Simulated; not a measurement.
**PdBr, a cell with some sites substituted**

```yaml
crystal:
  lattice:
    - [2.11054, 3.61343, 0.08259]
    - [-2.13711, 3.62878, 0.07191]
    - [0.01751, 0.14633, 6.69278]
  atoms:
    - { symbol: Pd, position: [0.32627, 0.32418, 0.98474] }
    - { symbol: Pd, position: [0.73852, 0.66362, 0.50860] }
    - { symbol: Br, position: [0.33732, 0.37513, 0.35107] }
    - { symbol: Br, position: [0.61128, 0.65754, 0.90104] }
```

Level: a composed functional ({exchange: rpw86, correlation: pbe}), no spin polarisation; 420 eV; 5×5×3 (shifted by 0.5, 0.5, 0 steps) mesh; fermi-dirac occupations (width 0.1 eV); the program, fixed geometry.

Stress: The pressure is 6.7 GPa (compression positive), so with the atoms held at these fractions the cell would first expand; the forces are large, so a full relaxation may end otherwise. The principal stresses 2.7, 5.6, 11.9 GPa differ, so its shape would change too.
Forces: The largest is on Br4: 2.34 eV/Å, components (0.13, 2.06, -1.11). It makes 164° with the line to a nearest neighbour, Pd1 at 2.29 Å, pointing away from it.
At the Fermi level: It is a metal, with about 5.8 states/eV a cell as the mean within 0.25 eV of the Fermi level, mostly Pd d (62 %) and Br p (34 %).
Charges: Bader charges in e: Pd +0.23, Br -0.23. In the mean Pd gives up most and Br takes most.

Origin: a cell with some sites substituted, so it need not be a known compound. Caveats: many states at the Fermi level without spin polarisation, so a magnetic state may lie lower; the k mesh is coarse if the cell is a metal; atoms or cell far from equilibrium; forces of this functional can be a tenth off on these datasets.

The run behind this (4 atoms in its input) took 57 s (wall time) on one thread (processor not recorded). The program was a development build.
